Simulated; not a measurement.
This run works on a generated trial structure, not on a known crystal.

Input and command of a plane-wave DFT calculation:

```yaml
crystal:
  lattice:
    - [3.076217655, 0.0, 0.0]
    - [-1.5381088275, 2.6640826368, 0.0]
    - [0.0, 0.0, 15.3902816886]
  atoms:
    - { symbol: Be, position: [0.3333333333, 0.6666666667, 0.0046279542] }
    - { symbol: Be, position: [0.6666666667, 0.3333333333, 0.5046279542] }
    - { symbol: Zn, position: [0.3333333333, 0.6666666667, 0.3431666483] }
    - { symbol: Zn, position: [0.3333333333, 0.6666666667, 0.66153247] }
    - { symbol: Zn, position: [0.6666666667, 0.3333333333, 0.16153247] }
    - { symbol: Zn, position: [0.6666666667, 0.3333333333, 0.8431666483] }
    - { symbol: O, position: [0.3333333333, 0.6666666667, 0.1080255551] }
    - { symbol: O, position: [0.3333333333, 0.6666666667, 0.4715096518] }
    - { symbol: O, position: [0.3333333333, 0.6666666667, 0.7886377306] }
    - { symbol: O, position: [0.6666666667, 0.3333333333, 0.2886377306] }
    - { symbol: O, position: [0.6666666667, 0.3333333333, 0.6080255551] }
    - { symbol: O, position: [0.6666666667, 0.3333333333, 0.9715096518] }
basis:
  ecutwfc: 420
kpoints:
  mp_grid: { grid: [12, 12, 2] }
hamiltonian:
  xc: pbe
scf:
  occupations: { method: gaussian, width: 0.02 }
output:
  forces: true
  stress: true
  eigenvalues: true
  write_density: true
  write_potential: true
  elf: true
  volumetric_format: npy
relax:
  adjacent_minimum: "off"
  f_tol: 0.01
  max_steps: 80
  cell: { stress_tol: 0.05 }
```

```bash
dft run input.yaml --threads 1 --pin off --max-ram 2560MiB --backend cpu --events-out ev --progress --plain --runs-dir out
```

Processor: AMD EPYC 7R43 64-Core Processor (Zen 3), 1 thread, on a host shared with other jobs.

Problem. How long does it run, and how much memory does it take?

Solution. About 2.1 min, peak memory 0.53 GiB. It solves 56 bands at 38 k points (after reduction by symmetry) with about 2475 plane waves (on the last cell), in 26 SCF iterations over 4 ionic steps.
